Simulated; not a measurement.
# Cu(110) / 3 layers Rh(110) / Cu(110): resistance against film thickness

How does the resistance across the layers grow with the film in Cu(110) / 3 layers Rh(110) / Cu(110)?

Main program and level: unnamed code; plane-wave DFT, PBE, PAW files; ballistic transport by layer matching (Landauer), zero bias.

This is a report of a sequence of runs, with most program output left out.

## (1) The starting structure

The cell holds 15 atoms: 12 Cu and 3 Rh. Cell: a = 2.556 Å, b = 3.615 Å, c = 19.925 Å, α = 84.8°, β = 86.3°, γ = 90.0°. It derives from Cu and Rh. Regions: lead, 12 atoms (12 Cu); films, 3 atoms (3 Rh). The structure is stacked along c, and the current runs across the ab planes.

## (2) With 3 layers

The film is laid into the lead at the lead's in-plane lattice, and the cell closes on the lead's own image. The mesh across the current, 28×20, is finer than the density's, because channels open and close sharply across the zone. Energies from -1 to 1 eV in steps of 0.036 eV cover the slope of the Fermi function at 300 K, so the program can form a conductance.

The input, input.yaml:

```yaml
crystal:
  lattice:
    - [2.5561627297, 0.0, 0.0]
    - [0.0, 3.61496, 0.0]
    - [1.2780813649, 1.80748, 19.8015758559]
  atoms:
    - { symbol: Cu, position: [0.9838638933, 0.9838638933, 0.0322722134] }
    - { symbol: Cu, position: [0.4515916798, 0.4515916798, 0.0968166403] }
    - { symbol: Cu, position: [0.9193194664, 0.9193194664, 0.1613610672] }
    - { symbol: Cu, position: [0.387047253, 0.387047253, 0.2259054941] }
    - { symbol: Cu, position: [0.8547750395, 0.8547750395, 0.2904499209] }
    - { symbol: Cu, position: [0.3225028261, 0.3225028261, 0.3549943478] }
    - { symbol: Rh, position: [0.7875778129, 0.7875778129, 0.4248443742] }
    - { symbol: Rh, position: [0.25, 0.25, 0.5] }
    - { symbol: Rh, position: [0.7124221871, 0.7124221871, 0.5751556258] }
    - { symbol: Cu, position: [0.1774971739, 0.1774971739, 0.6450056522] }
    - { symbol: Cu, position: [0.6452249605, 0.6452249605, 0.7095500791] }
    - { symbol: Cu, position: [0.112952747, 0.112952747, 0.7740945059] }
    - { symbol: Cu, position: [0.5806805336, 0.5806805336, 0.8386389328] }
    - { symbol: Cu, position: [0.0484083202, 0.0484083202, 0.9031833597] }
    - { symbol: Cu, position: [0.5161361067, 0.5161361067, 0.9677277866] }
kpoints:
  mp_grid: { grid: [15, 11, 2] }
hamiltonian:
  xc: pbe
scf:
  occupations: { method: fermi_dirac, width: 0.1 }
output:
  transmission: { leads: [[0, 1]], kmesh: [28, 20], e_range: [-1.0, 1.0], de: 0.036 }
  write_potential: true
  write_density: true
  volumetric_format: npy
  elf: true
```

On the command line:

```bash
$ dft run input.yaml --threads 4 --pin off --max-ram 8192MiB --backend cpu --events-out ev --progress --plain --runs-dir out
```

Elapsed: 6.2 min, on 4 threads of AMD EPYC 9R45, shared host; peak memory 3.5 GiB; 23 min of CPU time.

This step gave:

- free energy: -98710.3225 eV
- energy at zero smearing: -98710.1846 eV
- Fermi energy: 17.97 eV
- cell area: 9.240 Å²
- step of the lead's potential: 36.6 meV
- ballistic conductance of the lead: 1.14e15 S/m²
- estimated errors of the lead's conductance: 0, 4.1, 0 % (band edges, k-mesh, distance from neutral)
- lead conductance per cell: 1.362 G₀
- conductance of the junction: 6.70e14 S/m²
- junction conductance per cell: 0.7990 G₀
- estimated errors of the junction's conductance: 0.1, 0.3, 5, 18.7, 0.4 % (energy step, band edges, k-mesh, leads' steps, distance from neutral)
- area resistance that the stack adds (contact term taken off, spin by spin): 0.6171 fΩ m²

Per spin. Transmission, zone mean against energy, zero at the Fermi level:

energy (eV), transmission, zone mean and a bar from the least value:
```
   -1.000      0.636 
   -0.892      0.648 ##
   -0.820      0.686 #######
   -0.712      0.760 #################
   -0.640      0.825 ###########################
   -0.532      0.818 ##########################
   -0.496      0.827 ###########################
   -0.424      0.806 ########################
   -0.352      0.748 ################
   -0.244      0.781 ####################
   -0.136      0.792 ######################
   -0.100      0.807 ########################
   -0.064      0.790 ######################
    0.008      0.813 #########################
    0.044      0.805 ########################
    0.116      0.822 ##########################
    0.224      0.826 ###########################
    0.332      0.850 ##############################
    0.404      0.835 ############################
    0.512      0.816 #########################
    0.620      0.792 ######################
    0.692      0.800 #######################
    0.764      0.803 #######################
    0.800      0.797 #######################
    0.872      0.790 ######################
    0.980      0.794 ######################
```

Per spin. Open channels, zone mean, lead against energy, zero at the Fermi level:

```
energy (eV)  open channels, zone mean, lead
     -1.000                            1.15
     -0.964                            1.16
     -0.892                            1.18
     -0.856                            1.18
     -0.784                            1.22
     -0.748                            1.24
     -0.676                            1.25
     -0.640                            1.27
     -0.568                            1.28
     -0.532                            1.27
     -0.460                            1.28
     -0.424                            1.30
     -0.352                            1.33
     -0.316                            1.33
     -0.244                            1.34
     -0.208                            1.34
     -0.136                            1.37
     -0.100                            1.37
     -0.028                            1.36
      0.008                            1.37
      0.080                            1.38
      0.116                            1.36
      0.188                            1.38
      0.224                            1.41
      0.296                            1.42
      0.332                            1.42
      0.404                            1.44
      0.440                            1.42
      0.512                            1.41
      0.548                            1.41
      0.620                            1.42
      0.656                            1.40
      0.728                            1.41
      0.764                            1.42
      0.836                            1.43
      0.872                            1.43
      0.944                            1.45
      0.980                            1.45
```

Transmission over k1 and k2. At 0.0080 eV from the Fermi level.

Values, 12 rows by 16 columns, each cell a mean:
```
1.67 1.51 0.75 1.23 1.49 1.64 1.45 0.22 0.00 0.74 1.65 1.59 1.38 0.95 1.04 1.66
1.26 1.00 0.85 0.86 0.92 0.99 1.00 1.13 1.31 1.03 1.01 0.97 0.89 0.84 0.89 1.11
0.69 0.69 0.68 0.76 0.32 0.26 0.41 1.19 1.49 0.82 0.29 0.28 0.55 0.68 0.69 0.66
0.52 0.74 0.81 0.66 0.20 0.20 0.46 1.08 1.11 0.89 0.25 0.21 0.39 0.74 0.81 0.65
0.80 0.81 0.61 0.32 0.29 0.67 0.79 0.63 0.48 0.76 0.76 0.52 0.25 0.39 0.81 0.71
0.71 0.82 0.97 0.96 0.89 0.76 0.40 0.16 0.17 0.22 0.56 0.83 0.96 0.96 0.94 0.69
0.88 0.86 0.75 0.61 0.51 0.73 0.65 0.39 0.30 0.51 0.73 0.60 0.57 0.62 0.87 0.78
0.62 0.80 0.75 0.38 0.21 0.40 0.69 0.93 0.87 0.91 0.49 0.35 0.21 0.54 0.85 0.70
0.54 0.64 0.70 0.88 0.17 0.09 0.31 1.19 1.37 0.84 0.13 0.11 0.53 0.78 0.68 0.59
1.02 0.86 0.77 0.71 0.70 0.70 0.70 1.24 1.61 0.90 0.69 0.70 0.71 0.72 0.81 0.90
1.59 1.30 0.85 1.10 1.29 1.43 1.41 0.59 0.33 1.01 1.48 1.37 1.20 0.96 1.00 1.47
1.59 1.72 0.71 1.31 1.69 1.80 0.86 0.00 0.00 0.17 1.46 1.78 1.56 0.90 1.20 1.71
```
Columns: k1 (b1) from -0.5 to 0.464; rows upwards: k2 (b2) from -0.5 to 0.45.

Open channels over k1 and k2. At 0.0080 eV from the Fermi level.

Values, 12 rows by 16 columns, each cell a mean:
```
2.00 2.00 2.00 2.00 2.00 2.00 1.83 0.34 0.00 1.03 2.00 2.00 2.00 2.00 2.00 2.00
2.00 1.31 1.20 1.54 1.89 2.00 2.00 1.77 1.60 1.94 2.00 2.00 1.80 1.29 1.20 1.66
1.74 1.06 1.00 1.00 1.17 1.57 2.00 2.00 2.00 2.00 1.91 1.40 1.00 1.00 1.00 1.23
1.57 1.00 1.00 1.00 1.00 1.00 1.09 1.60 1.60 1.43 1.00 1.00 1.00 1.00 1.00 1.00
1.57 1.00 1.00 1.00 1.00 1.00 1.00 1.00 1.00 1.00 1.00 1.00 1.00 1.00 1.00 1.00
1.57 1.00 1.00 1.00 1.00 1.00 1.00 1.00 1.00 1.00 1.00 1.00 1.00 1.00 1.00 1.00
1.57 1.00 1.00 1.00 1.00 1.00 1.00 1.00 1.00 1.00 1.00 1.00 1.00 1.00 1.00 1.00
1.57 1.00 1.00 1.00 1.00 1.00 1.03 1.20 1.20 1.14 1.00 1.00 1.00 1.00 1.00 1.00
1.57 1.00 1.00 1.00 1.00 1.17 1.66 2.00 2.00 1.89 1.51 1.00 1.00 1.00 1.00 1.00
2.00 1.14 1.00 1.23 1.66 2.00 2.00 2.00 2.00 2.00 2.00 2.00 1.40 1.06 1.00 1.57
2.00 1.83 1.80 1.91 2.00 2.00 1.94 0.91 0.40 1.54 2.00 2.00 2.00 1.83 1.80 1.91
2.00 2.00 2.00 2.00 2.00 2.00 1.03 0.00 0.00 0.23 1.66 2.00 2.00 2.00 2.00 2.00
```
Columns: k1 (b1) from -0.5 to 0.464; rows upwards: k2 (b2) from -0.5 to 0.45.

Electrostatic potential energy in the cb plane at fractional x = 0.177, with atoms of Rh and Cu within 0.2 Å of it. With pseudopotentials it is smooth inside the atoms' cores, unlike the true potential.

Ten even steps from '0' (-37 eV) to '9' (20 eV), each cell a mean:
```
52258997446999877899998899999999999889999755
86689998667999877899998789999999999999999999
99999999989999988999998889999998999999999999
99998779999878999998899999999999999999999999
99996458998534799864479998645899999999999999
99997668998523699830159996100489985458999878
99999889999755799841159995000179961004998422
75689999889988999975579997100289961003896100
52259997668999989999999999744799985226997300
```
Columns run along c (16.0 Å, from fractional 0.00 to 0.80 of the cell; values clipped at the 3rd and 97th percentile), rows up along b (3.6 Å). Atoms in or near the plane, at fractional coordinates: Rh at (0.50, 0.25), Cu at (0.65, 0.18), Cu at (0.77, 0.11).

ELF in the cb plane at fractional x = 0.177, with atoms of Rh and Cu within 0.2 Å of it. It is the smooth field of the valence electrons, not physical close to the nuclei.

Ten even steps from '0' (0.16) to '9' (0.77), each cell a mean:
```
02200100010010000001111111100111110000120000
00000100000010000001111211000111111001111000
00000000000011000001111111000111111111001111
01100000110000011100001111110111111111101111
01100000010011001001000111243111110001111101
01100000010021000014300013798411100100111000
00000000110000001013300014899720003851010122
00000110000000011000000112698511003971000397
02200100000011000000011111244111100220010165
```
Columns run along c (16.0 Å, from fractional 0.00 to 0.80 of the cell), rows up along b (3.6 Å). Atoms in or near the plane, at fractional coordinates: Rh at (0.50, 0.25), Cu at (0.65, 0.18), Cu at (0.77, 0.11).

Valence density in the cb plane at fractional x = 0.177, with atoms of Rh and Cu within 0.2 Å of it. It is the smooth field of the valence electrons, not physical close to the nuclei.

Ten steps, logarithmic in the rise over the least value, from '0' (0 e/Å³) to '9' (40 e/Å³), each cell a mean:
```
35530002442000011100001110000000000110000133
12210001221000012100001210000001100000000000
00000000000000001000001110000001100000000000
00001210000111000001000000000000000000000000
00002331000344100024410001233100000000000000
00001321001355200157730002565310013431000111
00000110000233100147630003677520026984001465
13210000000000000013310002466410027995102699
36530001221000000000000001233200013653001588
```
Columns run along c (16.0 Å, from fractional 0.00 to 0.80 of the cell), rows up along b (3.6 Å). Atoms in or near the plane, at fractional coordinates: Rh at (0.50, 0.25), Cu at (0.65, 0.18), Cu at (0.77, 0.11).

The lead's potential steps by 37 meV from period to period, which the log calls too much for a lead. The program estimates the junction's conductance to 5 % from the k-mesh, 0.4 % from the leads' distance from neutral and 19 % from their steps.

By hand: 1/G − 1/G_lead = 1/0.6700 − 1/1.142 = 0.617 fΩ m² with G in 10¹⁵ S/m².

## (3) With 5 layers, k-mesh 15×10×2, film layers 5

The stack now holds 5 film layers; the k-mesh follows the cell, and the energies span -0.27 to 0.27 eV.

System of this step: Cu(110) / 5 layers Rh(110) / Cu(110). The cell holds 17 atoms: 12 Cu and 5 Rh. Cell: a = 2.556 Å, b = 3.615 Å, c = 22.885 Å, α = 85.5°, β = 86.8°, γ = 90.0°. It derives from Cu and Rh. Regions: lead, 12 atoms (12 Cu); films, 5 atoms (5 Rh). The structure is stacked along c, and the current runs across the ab planes.

The input, input.yaml:

```yaml
crystal:
  lattice:
    - [2.5561627297, 0.0, 0.0]
    - [0.0, 3.61496, 0.0]
    - [1.2780813649, 1.80748, 22.7779755076]
  atoms:
    - { symbol: Cu, position: [0.9859723995, 0.9859723995, 0.0280552011] }
    - { symbol: Cu, position: [0.4579171984, 0.4579171984, 0.0841656032] }
    - { symbol: Cu, position: [0.9298619974, 0.9298619974, 0.1402760053] }
    - { symbol: Cu, position: [0.4018067963, 0.4018067963, 0.1963864074] }
    - { symbol: Cu, position: [0.8737515953, 0.8737515953, 0.2524968095] }
    - { symbol: Cu, position: [0.3456963942, 0.3456963942, 0.3086072116] }
    - { symbol: Rh, position: [0.8153350349, 0.8153350349, 0.3693299301] }
    - { symbol: Rh, position: [0.2826675175, 0.2826675175, 0.4346649651] }
    - { symbol: Rh, position: [0.75, 0.75, 0.5] }
    - { symbol: Rh, position: [0.2173324825, 0.2173324825, 0.5653350349] }
    - { symbol: Rh, position: [0.6846649651, 0.6846649651, 0.6306700699] }
    - { symbol: Cu, position: [0.1543036058, 0.1543036058, 0.6913927884] }
    - { symbol: Cu, position: [0.6262484047, 0.6262484047, 0.7475031905] }
    - { symbol: Cu, position: [0.0981932037, 0.0981932037, 0.8036135926] }
    - { symbol: Cu, position: [0.5701380026, 0.5701380026, 0.8597239947] }
    - { symbol: Cu, position: [0.0420828016, 0.0420828016, 0.9158343968] }
    - { symbol: Cu, position: [0.5140276005, 0.5140276005, 0.9719447989] }
kpoints:
  mp_grid: { grid: [15, 10, 2] }
hamiltonian:
  xc: pbe
scf:
  occupations: { method: fermi_dirac, width: 0.1 }
output:
  transmission:
    leads: [[0, 1]]
    kmesh: [28, 20]
    e_range: [-0.27, 0.27]
    de: 0.036
  write_potential: true
  write_density: true
  volumetric_format: npy
```

Elapsed: 3.2 min, on 4 threads; peak memory 4 GiB.

Numbers from this step:

```
free energy                                                                : -111515.7959 eV
energy at zero smearing                                                    : -111515.6093 eV
Fermi energy                                                               : 18.54 eV
step of the lead's potential                                               : 35.3 meV
conductance of the junction                                                : 6.97e14 S/m²
junction conductance per cell                                              : 0.8318 G₀
estimated errors of the junction's conductance                             : 0, 0.3, 5.3, 21.2, 0.2 % (energy step, band edges, k-mesh, leads' steps, distance from neutral)
area resistance that the stack adds (contact term taken off, spin by spin) : 0.5583 fΩ m²
```

Per spin. The transmission, zone mean by energy, zero at the Fermi level:

```
energy (eV)  transmission, zone mean
     -0.270                    0.739
     -0.234                    0.755
     -0.198                    0.747
     -0.162                    0.772
     -0.126                    0.779
     -0.090                    0.791
     -0.054                    0.817
     -0.018                    0.837
      0.018                    0.835
      0.054                    0.833
      0.090                    0.837
      0.126                    0.834
      0.162                    0.847
      0.198                    0.871
      0.234                    0.863
      0.270                    0.869
```

The conductance of the junction is 7.0e14 S/m², 4.1 % over the 6.7e14 S/m² of the last finished run, within the error estimates, leads' steps apart, of 5 and 5.3 %. The estimate from the leads' steps, 21 %, is larger still.

## (4) With 6 layers, k-mesh 15×10×1, film layers 6

The stack now holds 6 film layers; the k-mesh follows the cell, and the energies span -0.27 to 0.27 eV.

System of this step: Cu(110) / 6 layers Rh(110) / Cu(110). The cell holds 18 atoms: 12 Cu and 6 Rh. Its edges and angles: a = 2.556 Å, b = 3.615 Å, c = 24.266 Å, α = 90.0°, β = 90.0°, γ = 90.0°. It derives from Cu and Rh. Regions: lead, 12 atoms (12 Cu); films, 6 atoms (6 Rh). The structure is stacked along c, and the current runs across the ab planes.

The input, input.yaml:

```yaml
crystal:
  lattice:
    - [2.5561627297, 0.0, 0.0]
    - [0.0, 3.61496, 0.0]
    - [0.0, 0.0, 24.2661753335]
  atoms:
    - { symbol: Cu, position: [0.0, 0.0, 0.0263346273] }
    - { symbol: Cu, position: [0.5, 0.5, 0.0790038818] }
    - { symbol: Cu, position: [0.0, 0.0, 0.1316731363] }
    - { symbol: Cu, position: [0.5, 0.5, 0.1843423908] }
    - { symbol: Cu, position: [0.0, 0.0, 0.2370116453] }
    - { symbol: Cu, position: [0.5, 0.5, 0.2896808999] }
    - { symbol: Rh, position: [0.0, 0.0, 0.3466796059] }
    - { symbol: Rh, position: [0.5, 0.5, 0.4080077636] }
    - { symbol: Rh, position: [0.0, 0.0, 0.4693359212] }
    - { symbol: Rh, position: [0.5, 0.5, 0.5306640788] }
    - { symbol: Rh, position: [0.0, 0.0, 0.5919922364] }
    - { symbol: Rh, position: [0.5, 0.5, 0.6533203941] }
    - { symbol: Cu, position: [0.0, 0.0, 0.7103191001] }
    - { symbol: Cu, position: [0.5, 0.5, 0.7629883547] }
    - { symbol: Cu, position: [0.0, 0.0, 0.8156576092] }
    - { symbol: Cu, position: [0.5, 0.5, 0.8683268637] }
    - { symbol: Cu, position: [0.0, 0.0, 0.9209961182] }
    - { symbol: Cu, position: [0.5, 0.5, 0.9736653727] }
kpoints:
  mp_grid: { grid: [15, 10, 1] }
hamiltonian:
  xc: pbe
scf:
  occupations: { method: fermi_dirac, width: 0.1 }
output:
  transmission:
    leads: [[0, 1]]
    kmesh: [28, 20]
    e_range: [-0.27, 0.27]
    de: 0.036
  write_potential: true
  write_density: true
  volumetric_format: npy
```

Elapsed: 1.8 min, on 4 threads; peak memory 2.2 GiB.

Numbers from this step:

```yaml
free_energy: -117918.5220 eV
energy_at_zero_smearing: -117918.3072 eV
fermi_energy: 18.77 eV
step_of_the_lead_s_potential: 36.3 meV
conductance_of_the_junction: 6.33e14 S/m²
junction_conductance_per_cell: 0.7545 G₀
estimated_errors_of_the_junction_s_conductance: 0, 0, 6.1, 32.6, 0.3 % (energy step, band edges, k-mesh, leads' steps, distance from neutral)
area_resistance_that_the_stack_adds_contact_term_taken_off_spin_by_spin: 0.7052 fΩ m²
```

Per spin. Transmission, zone mean against energy, zero at the Fermi level:

```
energy (eV)  transmission, zone mean
     -0.270                    0.736
     -0.234                    0.778
     -0.198                    0.768
     -0.162                    0.779
     -0.126                    0.772
     -0.090                    0.770
     -0.054                    0.749
     -0.018                    0.737
      0.018                    0.756
      0.054                    0.771
      0.090                    0.791
      0.126                    0.819
      0.162                    0.845
      0.198                    0.862
      0.234                    0.872
      0.270                    0.869
```

The conductance of the junction is 6.3e14 S/m², 9.3 % under the 7.0e14 S/m² of the last finished run, no more than the error estimates, leads' steps apart, of 5.3 and 6.1 % together. The estimate from the leads' steps, 33 %, is larger still.

[end of part 1 of 2]

[Logs are printed without paths, hosts, clocks, repeated set-up lines and the standing remarks that a program may print on its own settings, such as how far it seeks lower states.]

[Hosts, paths, dates, database ids (printed as entryN), source tags and the programs' standing remarks are cut or masked in the printed files.]
